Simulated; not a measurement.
# Structures of Ca₃P: which is lowest?

Plane-wave DFT with scalar-relativistic PAW potentials, cutoff 420 eV, Γ-centred meshes chosen by cell and gap, Gaussian smearing with energies taken to zero width. Every cell was relaxed (cell and atoms) in a run of its own, within the symmetry of its start. Functional: PBE.

Relaxed structures (starts from databases or built by putting these elements on another compound's sites):
A. P6/mmm, 4 atoms in the computed cell, a = 5.317 Å, c = 5.502 Å; sites (symmetry × multiplicity) Ca -6m2 × 2 + 6/mmm × 1, P 6/mmm × 1; start: built
B. Pm-3m, 4 atoms in the computed cell, a = 4.762 Å; sites (symmetry × multiplicity) Ca 4/mm.m × 3, P m-3m × 1; start: built
C. P6_3/mmc, 8 atoms in the computed cell, a = 5.246 Å, c = 9.510 Å; sites (symmetry × multiplicity) Ca -6m2 × 2 + 3m. × 4, P -6m2 × 2; start: built

**Question.** Rank them by energy. Could pressure change the order?

**Answer.**
| structure | group | E − E(lowest) (meV/atom) | V (Å³/atom) | gap on mesh (eV) |
| --- | --- | --- | --- | --- |
| C | P6_3/mmc | 0.0 | 28.33 | 0.00 |
| A | P6/mmm | 7.4 | 33.67 | 0.00 |
| B | Pm-3m | 32 | 27.00 | 0.00 |

C is lowest, 7 meV/atom under A. B is denser by 1.33 Å³/atom, so pressure favours it: ΔE/ΔV, with ΔE in eV and 1 eV/Å³ = 160.2 GPa, gives about 3.9 GPa for equal enthalpy if both cells were rigid, a rough figure since the two compress differently. Other structures may lie lower than all of these, and vibrations aren't counted.

Time and hardware: 3 timed runs behind this (PBE cell relaxation; inputs of 4 to 8 atoms) took 16 s to 1.8 min of wall time each, on one thread of Arm Neoverse V2. Launch command: `dft run input.yaml --threads 1 --pin off --max-ram 2560MiB --backend cpu --events-out ev --progress --plain --runs-dir out`. The hosts were shared, so the times are rough. The program was a development build.
